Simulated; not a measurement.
¹⁷O NMR of the central transition in ZrO₂

Cell: a measured structure from the Crystallography Open Database (COD) whose atoms were relaxed with PBE, the cell held.

Space group P2_1/c (No. 14); a = 5.0910, b = 5.2093, c = 5.2320 Å, β = 98.71°.

| site | Wyckoff | site symmetry | x | y | z |
| --- | --- | --- | --- | --- | --- |
| Zr | 4e | 1 | 0.2770 | 0.0408 | 0.2102 |
| O5 | 4e | 1 | 0.0804 | 0.3554 | 0.3249 |
| O9 | 4e | 1 | 0.4456 | 0.7598 | 0.4836 |

One atom of each set is listed.

Method: Kohn–Sham DFT, PBE, plane waves and PAW (field gradients read without the response of the frozen cores, which leaves them typically 4 to 6 % off), with spin–orbit coupling, 420 eV cutoff, Γ-centred 5×5×5 k-points, Fermi–Dirac smearing 0.02 eV.

¹⁷O has I = 5/2 and Q = -25.58 mb (Pyykkö 2018); at 14.1 T its Larmor frequency is ν₀ = 81.4 MHz. Only the quadrupole interaction is simulated: positions count from each site's isotropic chemical shift, and J coupling is left out, as are shift anisotropy and dipolar coupling, which fast spinning averages.

Problem. What does the ¹⁷O spectrum (fast magic-angle spinning) show for each site?

Solution. 

| site | first shell | C_Q (MHz) | η | P_Q (MHz) | δ_QIS (ppm) | breadth (kHz) |
| --- | --- | --- | --- | --- | --- | --- |
| O5 | 3 Zr at 2.04–2.18 Å | -0.846 | 0.92 | 0.957 | -0.829 | 0.150 |
| O9 | 4 Zr at 2.13–2.23 Å | 0.779 | 0.79 | 0.856 | -0.663 | 0.123 |

δ_QIS = −(ν_Q²/30ν₀²)[I(I+1) − 3/4](1 + η²/3) × 10⁶ ppm with ν_Q = 3|C_Q|/[2I(2I−1)]; it falls as 1/B₀² in ppm, and the breadth as 1/B₀ in kHz.

At this cell the PBE pressure is 8 GPa, so with PBE the cell would grow if it were relaxed.

Hardware: 1 thread of Intel Xeon Platinum 8259CL CPU @ 2.50GHz (Skylake/Cascade Lake) (x86_64; 16 cores open to the job, memory cap 3.0 GiB, no GPU), a shared host with a load of 0.3 a core. Wall time 2.6 min, CPU time 2.6 min, peak memory 1.3 GiB.
